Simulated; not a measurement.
# MoSe2: a single-point run

Wanted: a converged single-point run for MoSe2, and a check of what comes out. The structure is shown as the input types it. The cell is built on a prototype (CdI2 type) and needn't be the phase found in nature.

Method: density functional or hybrid calculation with the settings of its input, plane waves (as first typed).

1 further run of the same task is left out (it didn't finish).

### Step 1. The structure to begin with

The structure is trigonal, space group P-3m1 (No. 164). The conventional cell has a = 3.303 Å, b = 3.303 Å, c = 6.520 Å, α = 90.00°, β = 90.00°, γ = 120.00°. Around Mo (site symmetry -3m) lie 6 Se at 2.54 Å. Se (site symmetry 3m) is surrounded by 3 Mo at 2.54 Å.

As a file:

```cif
data_structure
_symmetry_space_group_name_H-M 'P 1'
_symmetry_Int_Tables_number 1
_cell_length_a 3.3029
_cell_length_b 3.3029
_cell_length_c 6.5201
_cell_angle_alpha 90.000
_cell_angle_beta 90.000
_cell_angle_gamma 120.000
_cell_volume 61.60
loop_
_atom_site_label
_atom_site_type_symbol
_atom_site_fract_x
_atom_site_fract_y
_atom_site_fract_z
_atom_site_occupancy
Mo1 Mo 0.00000 0.00000 0.00000 1
Se1 Se 0.33333 0.66667 0.25842 1
Se2 Se 0.66667 0.33333 0.74158 1
```

### Step 2. Running it

The input, input.yaml:

```yaml
crystal:
  lattice:
    - [3.3028517916, 0.0, 0.0]
    - [-1.6514258958, 2.8603535564, 0.0]
    - [0.0, 0.0, 6.5200580427]
  atoms:
    - { symbol: Mo, position: [0.0, 0.0, 0.0] }
    - { symbol: Se, position: [0.3333333333, 0.6666666667, 0.2584225787] }
    - { symbol: Se, position: [0.6666666667, 0.3333333333, 0.7415774213] }
kpoints:
  mp_grid: { grid: [0, 4, 4] }
hamiltonian:
  xc: r2scan
scf:
  occupations: { method: fermi_dirac, width: 0.02 }
  n_extra_bands: 4
output:
  forces: true
  stress: true
  eigenvalues: true
```

Command:

```sh
dft run input.yaml --threads 4 --pin off --max-ram 3686MiB --backend cpu --events-out ev --progress --plain --runs-dir out
```

What it wrote:

```text
Error: invalid value for `kpoints.mp_grid.grid`: each dimension must be in 1..=255
```

Run time: 0.16 s. Hardware: 4 threads of Arm Neoverse N1, shared host; peak memory 0.11 GiB.

### Step 3. What went wrong

The run ended at the input check. The line that matters: «invalid value for `kpoints.mp_grid.grid`: each dimension must be in 1..=255»

The suspect setting: kpoints.mp_grid.grid is [0, 4, 4]. No mesh follows from the k-point block as it stands.

Fix: set kpoints.mp_grid.grid to [6, 6, 4].

### Step 4. Second try

Changes to input.yaml since step 2:

```diff
@@ -10,3 +10,3 @@
 kpoints:
-  mp_grid: { grid: [0, 4, 4] }
+  mp_grid: { grid: [6, 6, 4] }
 hamiltonian:
```

Command:

```sh
dft run input.yaml --threads 4 --pin off --max-ram 3686MiB --backend cpu --events-out ev --progress --plain --runs-dir out
```

The main lines of its log:

```text
[...]
Basis set: ecut = 500 eV, 1535 PW (Γ), exchange–correlation on 100×100×192 points (64 copies of the dense FFT grid, shifted against one another)
[...]
k-points: 24 of 144
[...]
SCF iter   1: F=—  HF=-15925.332119 eV  |F-HF|=—  |Δ(HF+E_count)|=         —  Δρ=1.36e-2  dr2=3.23e-1  dr2_τ=3.39e-2  ethr=1.77e-3  ⟨swp⟩=6.2  Hψ=2571  notcnv=0
preconditioner: auto → LDOS  [insulator: Δε(μ)=0.058 eV  Ē_g=8.065 eV  σ=0.020 eV  W_gap=0.55  n_scr=22 (ndim 8)  ℏωp=20.1 eV  f_vac=0.039  D(μ)=0.95/eV (n_scr^D=2)  ε∞_Penn≈7.2  β→1.0]
SCF iter   2: F=—  HF=-15925.401839 eV  |F-HF|=—  |Δ(HF+E_count)|=   6.97e-2  Δρ=1.78e-2  dr2=6.42e-1  dr2_τ=5.24e-2  ethr=7.02e-4  ⟨swp⟩=2.5  Hψ=1117  notcnv=0  defer=1
[...]
SCF iter   6: F=—  HF=-15925.323146 eV  |F-HF|=—  |Δ(HF+E_count)|=   3.93e-6  Δρ=2.85e-5  dr2=5.36e-7  dr2_τ=5.55e-8  ethr=1.08e-8  ⟨swp⟩=2.0  Hψ=941  notcnv=0  defer=1
SCF iter   7: F=-15925.323147 eV  HF=-15925.323146 eV  |F-HF|=4.34e-8  |Δ(HF+E_count)|=   7.42e-7  Δρ=7.00e-6  dr2=2.56e-8  dr2_τ=2.87e-9  ethr=2.17e-10  ⟨swp⟩=6.3  Hψ=2976  notcnv=0
[...]
SCF converged after 7 iterations
Free energy (F): -15925.323147 eV
[...]
E sigma→0 (E₀):  -15925.322363 eV
[...]
Fermi energy:    12.523071 eV
[...]
  P = ⅓ Tr σ = 1.2966 GPa (12.966 kbar)
[...]
```

Run time: 3.2 s. Hardware: 4 threads of Arm Neoverse N1, shared host; peak memory 0.57 GiB.

### Step 5. What came out

| quantity | value |
| --- | --- |
| first try | refused |
| cause | ill-defined k-mesh |
| second try | converged, 7 SCF cycles |
| energy (zero set by the potentials) | -15925.3231 eV |
| pressure | 1.30 GPa |
| gap on the mesh | none (metal on this mesh) |
| largest force | 0.031 eV/Å |

In words: With the input mended the run converges in 7 SCF cycles. The largest force in the second run is 0.031 eV/Å, so the atoms are close to their relaxed places. The reference has no spin polarisation; with Mo present, a magnetic state may lie lower.
